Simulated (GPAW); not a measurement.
# Ga15CuN16 (GaN32 Cu1): moments or none

Wanted: the moments of Ga15CuN16 (GaN32 Cu1) and the energy gained by spin polarisation.

Method: PBE; plane waves with GPAW's PAW setups, scalar-relativistic, in GPAW 26.7.0.

**1. Starting point**

Symmetry: P3m1, No. 156, trigonal system. Conventional cell: a = 6.378 Å, b = 6.378 Å, c = 10.370 Å, α = 90.00°, β = 90.00°, γ = 120.00°. Nearest to Cu lie 4 N at 1.95 Å. N has 1 Cu at 1.95 Å and 3 Ga at 1.95 Å nearest. Nearest to Ga lie 4 N at 1.95 Å. N has 4 Ga at 1.95 Å nearest. N has 4 Ga at 1.95 Å nearest. substitutional dopants on the host's lattice, its constants typed without a cited source, atoms not relaxed. Farther neighbours and most contacts between anions are not listed.

The cell is a made-up one and need not be a known phase.

**2. Run 1 (ferro +)**

Parallel moments need no larger cell; this start tests for a ferromagnetic state only.

File order1.py:

```python
import json
import numpy as np
from ase import Atoms
from ase.parallel import paropen, parprint
from gpaw import GPAW

atoms = Atoms(['Cu', 'N', 'Ga', 'N', 'Ga', 'N', 'Ga', 'N', 'Ga', 'N', 'Ga', 'N', 'Ga', 'N', 'Ga', 'N', 'Ga', 'N', 'Ga', 'N', 'Ga', 'N', 'Ga', 'N', 'Ga', 'N', 'Ga', 'N', 'Ga', 'N', 'Ga', 'N'],
    cell=[[6.378, 0.0, 0.0],
         [-3.189, 5.52351, 0.0],
         [0.0, 0.0, 10.37]],
    scaled_positions=[[0.0, 0.0, 0.0],
         [0.166667, 0.333333, 0.0615],
         [0.166667, 0.333333, 0.25],
         [0.0, 0.0, 0.3115],
         [0.0, 0.0, 0.5],
         [0.166667, 0.333333, 0.5615],
         [0.166667, 0.333333, 0.75],
         [0.0, 0.0, 0.8115],
         [0.0, 0.5, 0.0],
         [0.166667, 0.833333, 0.0615],
         [0.166667, 0.833333, 0.25],
         [0.0, 0.5, 0.3115],
         [0.0, 0.5, 0.5],
         [0.166667, 0.833333, 0.5615],
         [0.166667, 0.833333, 0.75],
         [0.0, 0.5, 0.8115],
         [0.5, 0.0, 0.0],
         [0.666667, 0.333333, 0.0615],
         [0.666667, 0.333333, 0.25],
         [0.5, 0.0, 0.3115],
         [0.5, 0.0, 0.5],
         [0.666667, 0.333333, 0.5615],
         [0.666667, 0.333333, 0.75],
         [0.5, 0.0, 0.8115],
         [0.5, 0.5, 0.0],
         [0.666667, 0.833333, 0.0615],
         [0.666667, 0.833333, 0.25],
         [0.5, 0.5, 0.3115],
         [0.5, 0.5, 0.5],
         [0.666667, 0.833333, 0.5615],
         [0.666667, 0.833333, 0.75],
         [0.5, 0.5, 0.8115]],
    pbc=True,
    magmoms=[1.0, 0.0, 0.0, 0.0, 0.0, 0.0, 0.0, 0.0, 0.0, 0.0, 0.0, 0.0, 0.0, 0.0, 0.0, 0.0, 0.0, 0.0, 0.0, 0.0, 0.0, 0.0, 0.0, 0.0, 0.0, 0.0, 0.0, 0.0, 0.0, 0.0, 0.0, 0.0])
atoms.calc = GPAW(mode={'name': 'pw', 'ecut': 600},
    xc='PBE',
    kpts={'size': (5, 5, 3), 'gamma': True},
    occupations={'name': 'fermi-dirac', 'width': 0.05},
    convergence={'density': 1e-05, 'energy': 1e-05},
    maxiter=200,
    mixer={'name': 'pulay', 'beta': 0.05, 'nmaxold': 6, 'weight': 50},
    symmetry={'tolerance': 1e-4},
    txt='order1.txt')
e = atoms.get_potential_energy(force_consistent=True)
res = {'free_energy': e, 'energy_sigma0': atoms.get_potential_energy(), 'fermi_energy': atoms.calc.get_fermi_level()}
res['moments'] = atoms.get_magnetic_moments().tolist()
res['total'] = atoms.get_magnetic_moment()
parprint('site moments (muB):', np.round(res['moments'], 3))
parprint(f"total moment: {res['total']:.3f} muB")
parprint(f'free energy: {e:.6f} eV')
atoms.calc.write('order1.gpw')
with paropen('results.json', 'w') as f:
    json.dump(res, f)
```

The run is started by

```console
$ OMP_NUM_THREADS=1 mpirun -n 4 gpaw python order1.py > order1.log
```

The log of the run:

```text
site moments (muB): [ 0.637  0.093  0.002  0.004 -0.001  0.008  0.002  0.092  0.002  0.093
  0.002  0.007  0.001  0.008  0.002  0.001  0.002  0.003 -0.     0.007
  0.001  0.002 -0.     0.001  0.002  0.093  0.002  0.007  0.001  0.008
  0.002  0.001]
total moment: 1.746 muB
free energy: -187.763023 eV

--- order1.txt ---
Input parameters:
  mode=PW(ecut=600),
  convergence={'density': 1e-05, 'energy': 1e-05},
  kpts=MonkhorstPack(size=(5, 5, 3), gamma=True),
  maxiter=200,
  mixer=Pulay(name='pulay', nmaxold=6, beta=0.05, weight=50, sigma=0.015, g_ss=None),
  occupations=Occupations(name='fermi-dirac', width=0.05),
  symmetry=Symmetry(tolerance=0.0001),
  xc=XC(name='PBE')

Diagonalizing LCAO Hamiltonian
Converting LCAO to pw mode

          Ga      Ga
         N       N
           NGa     NGa
          N       N
            N       N
         Ga      Ga
           Ga      Ga
         NGa     NGa
            Ga      Ga
          NN      NN

         Ga N    Ga N
           Cu      Ga

Atoms  # Å, Bohr magnetons
|    | symbol |         x |        y |        z |    initial magnetic moments |
|----|--------|-----------|----------|----------|-----------------------------|
|  0 |     Cu |  0.000000 | 0.000000 | 0.000000 | ( 0.0000,  0.0000,  1.0000) |
|  1 |      N |  0.000003 | 1.841168 | 0.637755 | ( 0.0000,  0.0000,  0.0000) |
|  2 |     Ga |  0.000003 | 1.841168 | 2.592500 | ( 0.0000,  0.0000,  0.0000) |
|  3 |      N |  0.000000 | 0.000000 | 3.230255 | ( 0.0000,  0.0000,  0.0000) |
|  4 |     Ga |  0.000000 | 0.000000 | 5.185000 | ( 0.0000,  0.0000,  0.0000) |
|  5 |      N |  0.000003 | 1.841168 | 5.822755 | ( 0.0000,  0.0000,  0.0000) |
|  6 |     Ga |  0.000003 | 1.841168 | 7.777500 | ( 0.0000,  0.0000,  0.0000) |
|  7 |      N |  0.000000 | 0.000000 | 8.415255 | ( 0.0000,  0.0000,  0.0000) |
|  8 |     Ga | -1.594500 | 2.761755 | 0.000000 | ( 0.0000,  0.0000,  0.0000) |
|  9 |      N | -1.594497 | 4.602923 | 0.637755 | ( 0.0000,  0.0000,  0.0000) |
| 10 |     Ga | -1.594497 | 4.602923 | 2.592500 | ( 0.0000,  0.0000,  0.0000) |
| 11 |      N | -1.594500 | 2.761755 | 3.230255 | ( 0.0000,  0.0000,  0.0000) |
| 12 |     Ga | -1.594500 | 2.761755 | 5.185000 | ( 0.0000,  0.0000,  0.0000) |
| 13 |      N | -1.594497 | 4.602923 | 5.822755 | ( 0.0000,  0.0000,  0.0000) |
| 14 |     Ga | -1.594497 | 4.602923 | 7.777500 | ( 0.0000,  0.0000,  0.0000) |
| 15 |      N | -1.594500 | 2.761755 | 8.415255 | ( 0.0000,  0.0000,  0.0000) |
| 16 |     Ga |  3.189000 | 0.000000 | 0.000000 | ( 0.0000,  0.0000,  0.0000) |
| 17 |      N |  3.189003 | 1.841168 | 0.637755 | ( 0.0000,  0.0000,  0.0000) |
| 18 |     Ga |  3.189003 | 1.841168 | 2.592500 | ( 0.0000,  0.0000,  0.0000) |
| 19 |      N |  3.189000 | 0.000000 | 3.230255 | ( 0.0000,  0.0000,  0.0000) |
| 20 |     Ga |  3.189000 | 0.000000 | 5.185000 | ( 0.0000,  0.0000,  0.0000) |
| 21 |      N |  3.189003 | 1.841168 | 5.822755 | ( 0.0000,  0.0000,  0.0000) |
| 22 |     Ga |  3.189003 | 1.841168 | 7.777500 | ( 0.0000,  0.0000,  0.0000) |
| 23 |      N |  3.189000 | 0.000000 | 8.415255 | ( 0.0000,  0.0000,  0.0000) |
| 24 |     Ga |  1.594500 | 2.761755 | 0.000000 | ( 0.0000,  0.0000,  0.0000) |
| 25 |      N |  1.594503 | 4.602923 | 0.637755 | ( 0.0000,  0.0000,  0.0000) |
| 26 |     Ga |  1.594503 | 4.602923 | 2.592500 | ( 0.0000,  0.0000,  0.0000) |
| 27 |      N |  1.594500 | 2.761755 | 3.230255 | ( 0.0000,  0.0000,  0.0000) |
| 28 |     Ga |  1.594500 | 2.761755 | 5.185000 | ( 0.0000,  0.0000,  0.0000) |
| 29 |      N |  1.594503 | 4.602923 | 5.822755 | ( 0.0000,  0.0000,  0.0000) |
| 30 |     Ga |  1.594503 | 4.602923 | 7.777500 | ( 0.0000,  0.0000,  0.0000) |
| 31 |      N |  1.594500 | 2.761755 | 8.415255 | ( 0.0000,  0.0000,  0.0000) |

Unit cell  # Å
| periodic |         x |        y |         z |   lengths |     angles |
|----------|-----------|----------|-----------|-----------|------------|
|      yes |  6.378000 | 0.000000 |  0.000000 |  6.378000 |  90.000000 |
|      yes | -3.189000 | 5.523510 |  0.000000 |  6.378000 |  90.000000 |
|      yes |  0.000000 | 0.000000 | 10.370000 | 10.370000 | 120.000000 |

Number of symmetries: 6

BZ-sampling:
  Number of BZ points: 75
  Number of IBZ points: 12

  Monkhorst-Pack size: [5, 5, 3]
  Monkhorst-Pack shift: [0, 0, 0]

K-points  # in reciprocal-cell coordinates
|     |                                coordinates |     weight |
|-----|--------------------------------------------|------------|
|   0 | (  0.00000000,   0.00000000,   0.00000000) | 0.01333333 |
|   1 | (  0.00000000,   0.00000000,   0.33333333) | 0.02666667 |
|   2 | (  0.20000000,   0.00000000,  -0.33333333) | 0.08000000 |
|   3 | (  0.20000000,   0.00000000,   0.00000000) | 0.08000000 |
|   4 | (  0.20000000,   0.00000000,   0.33333333) | 0.08000000 |
|   5 | (  0.40000000,  -0.20000000,   0.00000000) | 0.08000000 |
|   6 | (  0.40000000,  -0.20000000,   0.33333333) | 0.16000000 |
|   7 | (  0.40000000,   0.00000000,  -0.33333333) | 0.08000000 |
|   8 | (  0.40000000,   0.00000000,   0.00000000) | 0.08000000 |
|   9 | (  0.40000000,   0.00000000,   0.33333333) | 0.08000000 |
| ... |                                            |            |
|  11 | (  0.40000000,   0.40000000,   0.33333333) | 0.16000000 |

Plane wave coefficients: 12263
Cutoff: 600.0 eV

Spin-components: 2 (collinear spins)
Bands:           87
Projectors:      161
Spin-degeneracy: 1
Datatype:        complex128

Parallelization:
  kpt:    4
  domain: 1
  band:   1

Density:
  Valence electrons: 136.0
  Components: 2
  Grid points: [40 40 60]
  Charge: 0.0  # |e|

Potential:
  Grid points: [40 40 60]

species:
  Cu:
    name:    Copper
    Z:       29.0
    valence: 11
    core:    18
    charge:  0.0  # [|e|]
    compensation charges:
      type: gauss
      rc: 0.33  # [Å]
      lmax: 2
    cutoffs:
      filter: 2.06  # [Å]
      core: 2.43  # [Å]
    projectors
    | kind |    occ | energy [eV] | rcut [Å] |
    |------|--------|-------------|----------|
    |   4s |  1.000 |      -4.609 |    1.164 |
    |   4p |  0.000 |      -0.698 |    1.164 |
    |   3d | 10.000 |      -5.039 |    1.058 |
    |    s |        |      22.603 |    1.164 |
    |    p |        |      26.513 |    1.164 |
    |    d |        |      22.172 |    1.058 |

    Using partial waves for Cu as LCAO basis

  N:
    name:    Nitrogen
    Z:       7.0
    valence: 5
    core:    2
    charge:  0.0  # [|e|]
    compensation charges:
      type: gauss
      rc: 0.18  # [Å]
      lmax: 2
    cutoffs:
      filter: 1.11  # [Å]
      core: 0.96  # [Å]
    projectors
    | kind |    occ | energy [eV] | rcut [Å] |
    |------|--------|-------------|----------|
    |   2s |  2.000 |     -18.583 |    0.603 |
    |   2p |  3.000 |      -7.089 |    0.529 |
    |    s |        |       8.629 |    0.603 |
    |    p |        |      20.123 |    0.529 |
    |    d |        |       0.000 |    0.577 |

    Using partial waves for N as LCAO basis

  Ga:
    name:    Gallium
    Z:       31.0
    valence: 3
    core:    28
    charge:  0.0  # [|e|]
    compensation charges:
      type: gauss
      rc: 0.37  # [Å]
      lmax: 2
    cutoffs:
      filter: 2.06  # [Å]
      core: 4.17  # [Å]
    projectors
    | kind |    occ | energy [eV] | rcut [Å] |
    |------|--------|-------------|----------|
    |   4s |  2.000 |      -8.945 |    1.164 |
    |   4p |  1.000 |      -2.580 |    1.164 |
    |    s |        |      18.266 |    1.164 |
    |    p |        |      24.631 |    1.164 |
    |    d |        |       0.000 |    1.164 |

    Using partial waves for Ga as LCAO basis

Reference energy: -861999.068843  # eV

eigensolver:
  PPCG
  Converge bands: occupied
  niter=2

density mixing:
  Pulay-Mixer
  Linear mixing parameters: 0.05
  Old densities: 6
  Fourier metric: weight=50, sigma=0.015

occupation numbers:
  Fermi-Dirac:
    width: 0.0500  # eV

poisson solver:
  ecut: 4800.0  # eV

xc functional:
  name: PBE with 2 nearest neighbor stencil

convergence criteria:
- Maximum integral of absolute [dens]ity change: 1e-05 electrons / valence electron
- Maximum [total energy] change in last 3 cyles: 1e-05 eV / valence electron
- Maximum integral of absolute [eigenst]ate change: 4e-08 eV^2 / valence electron
maximum number of iterations: 200

SCF iterations
|iter     |      energy | eigst |  dens |  magmom |
|---------|-------------|-------|-------|---------|
|iter:   1|       0s | -221.171832 | +0.06 |       |  +0.9902|
|iter:   2|      15s | -208.420124 | -0.84 | -0.56 |  +1.0204|
|iter:   3|      31s | -197.169659 | -0.71 | -0.62 |  +1.0543|
|iter:   4|      47s | -188.913344 | -0.37 | -0.76 |  +1.0578|
|iter:   5|      63s | -187.934387 | -1.22 | -1.08 |  +1.0192|
|iter:   6|      78s | -187.894239 | -1.74 | -1.19 |  +0.9733|
|iter:   7|      94s | -187.741115 | -1.86 | -1.27 |  +1.0105|
|iter:   8|     110s | -187.753757 | -2.19 | -1.47 |  +1.0000|
|iter:   9|     125s | -187.715438 | -2.89 | -1.86 |  +1.0393|
|iter:  10|     141s | -187.716072 | -3.57 | -2.24 |  +1.0681|
[... 20 iterations left out ...]
|iter:  31|     472s | -187.741314c| -6.47 | -3.92 |  +1.7381|
|iter:  32|     488s | -187.741338c| -7.34 | -4.12 |  +1.7401|
|iter:  33|     504s | -187.741364c| -7.51c| -4.27 |  +1.7420|
|iter:  34|     520s | -187.741391c| -7.58c| -4.43 |  +1.7440|
|iter:  35|     536s | -187.741424c| -7.67c| -4.50 |  +1.7464|
|iter:  36|     544s | -187.741423c| -8.36c| -4.58 |  +1.7463|
|iter:  37|     552s | -187.741409c| -7.77c| -4.61 |  +1.7452|
|iter:  38|     560s | -187.741410c| -8.19c| -4.73 |  +1.7453|
|iter:  39|     568s | -187.741417c| -8.39c| -4.94 |  +1.7458|
|iter:  40|     576s | -187.741416c| -8.84c| -5.11c|  +1.7457|

Converged in 40 steps
Energy contributions relative to reference atoms: (reference = -861999.068843)

Energy contributions:
  Kinetic:         487.483694
  Coulomb:        -425.636050
  Zero:              0.939241
  External:          0.000000
  Xc:             -250.506695
  Entropy:          -0.043212
  Spinorbit:         0.000000
  ----------------------------
  Free energy:    -187.763023
  Extrapolated:   -187.741416

dipole moment: (-79.724200, -99.163214, -113.956844)  # |e|*Ang

Total magnetic moment: (0.000000, 0.000000, 1.745719)

Local magnetic moments
|        x |        y |         z |
|----------|----------|-----------|
| 0.000000 | 0.000000 |  0.637300 |  # Cu   0
| 0.000000 | 0.000000 |  0.093280 |  # N    1
| 0.000000 | 0.000000 |  0.002459 |  # Ga   2
| 0.000000 | 0.000000 |  0.003869 |  # N    3
| 0.000000 | 0.000000 | -0.000918 |  # Ga   4
| 0.000000 | 0.000000 |  0.007903 |  # N    5
| 0.000000 | 0.000000 |  0.001800 |  # Ga   6
| 0.000000 | 0.000000 |  0.091868 |  # N    7
| 0.000000 | 0.000000 |  0.001810 |  # Ga   8
| 0.000000 | 0.000000 |  0.093280 |  # N    9
| 0.000000 | 0.000000 |  0.002459 |  # Ga  10
| 0.000000 | 0.000000 |  0.006904 |  # N   11
| 0.000000 | 0.000000 |  0.000799 |  # Ga  12
| 0.000000 | 0.000000 |  0.007903 |  # N   13
| 0.000000 | 0.000000 |  0.001800 |  # Ga  14
| 0.000000 | 0.000000 |  0.001457 |  # N   15
[...]
| 0.000000 | 0.000000 | -0.000088 |  # Ga  22
| 0.000000 | 0.000000 |  0.001457 |  # N   23
| 0.000000 | 0.000000 |  0.001810 |  # Ga  24
| 0.000000 | 0.000000 |  0.093280 |  # N   25
| 0.000000 | 0.000000 |  0.002459 |  # Ga  26
| 0.000000 | 0.000000 |  0.006904 |  # N   27
| 0.000000 | 0.000000 |  0.000799 |  # Ga  28
| 0.000000 | 0.000000 |  0.007903 |  # N   29
| 0.000000 | 0.000000 |  0.001800 |  # Ga  30
| 0.000000 | 0.000000 |  0.001457 |  # N   31

Fermi level: 6.808
Eigenvalues  # (at kpt = [0.000, 0.000, 0.000])
| band index |      eig [eV] | occ [0-1] |      eig [eV] | occ [0-1] |
|------------|---------------|-----------|---------------|-----------|
|          0 |        -9.572 |     1.000 |        -9.523 |     1.000 |
|        ... |               |           |               |           |
|         59 |         5.384 |     1.000 |         5.653 |     1.000 |
|         60 |         5.562 |     1.000 |         5.653 |     1.000 |
|         61 |         5.562 |     1.000 |         5.710 |     1.000 |
|         62 |         5.842 |     1.000 |         5.913 |     1.000 |
|         63 |         5.842 |     1.000 |         5.913 |     1.000 |
|         64 |         6.099 |     1.000 |         6.169 |     1.000 |
|         65 |         6.099 |     1.000 |         6.169 |     1.000 |
|         66 |         6.586 |     0.988 |         6.979 |     0.032 |
|         67 |         6.861 |     0.257 |         7.375 |     0.000 |
|         68 |         6.861 |     0.257 |         7.375 |     0.000 |
|         69 |         8.413 |     0.000 |         8.454 |     0.000 |
|         70 |        10.638 |     0.000 |        10.660 |     0.000 |
|         71 |        10.696 |     0.000 |        10.729 |     0.000 |
|         72 |        10.804 |     0.000 |        10.820 |     0.000 |
|         73 |        10.850 |     0.000 |        10.860 |     0.000 |
|        ... |               |           |               |           |
|         86 |        12.694 |     0.000 |        12.743 |     0.000 |

No gap
No difference between direct/indirect transitions
```

Wall time 10 min (4 MPI ranks of Arm Neoverse V2, shared host); peak memory 2.3 GiB.

Spin moment in the augmentation sphere by element, in μB:

| element | atoms | mean | spread (r.m.s.) | least | largest |
| --- | --- | --- | --- | --- | --- |
| Cu | 1 | 0.637 | 0.000 | 0.637 | 0.637 |
| N | 16 | 0.027 | 0.038 | 0.001 | 0.093 |
| Ga | 15 | 0.001 | 0.001 | -0.001 | 0.002 |

The atoms farthest from the mean of their element:

| atom | x, y, z (Å) | spin moment in the augmentation sphere (μB) |
| --- | --- | --- |
| N2 | 0.00, 1.84, 0.64 | 0.093 |
| N10 | -1.59, 4.60, 0.64 | 0.093 |
| N26 | 1.59, 4.60, 0.64 | 0.093 |
| N8 | 0.00, 0.00, 8.42 | 0.092 |
| N24 | 3.19, 0.00, 8.42 | 0.001 |
| N32 | 1.59, 2.76, 8.42 | 0.001 |
| N16 | -1.59, 2.76, 8.42 | 0.001 |
| N22 | 3.19, 1.84, 5.82 | 0.002 |

Numbers from this step:

```yaml
magnetization: 1.746 μB
final_state: ferromagnetic
```

After 40 cycles the largest moment stands at 0.637 μB.

[end of part 1 of 2]

[Logs and program files are shortened in this print: banners, set-up blocks, solver, clock and traceback lines can be left out without a mark of their own.]

[Logs are printed without paths, hosts, clocks, repeated set-up lines and the standing remarks that a program may print on its own settings, such as how far it seeks lower states.]

[Hosts, paths, dates, database ids (printed as entryN), source tags and the programs' standing remarks are cut or masked in the printed files.]

[Where a cell is said to come from a database of computed structures, the database is the Materials Project.]
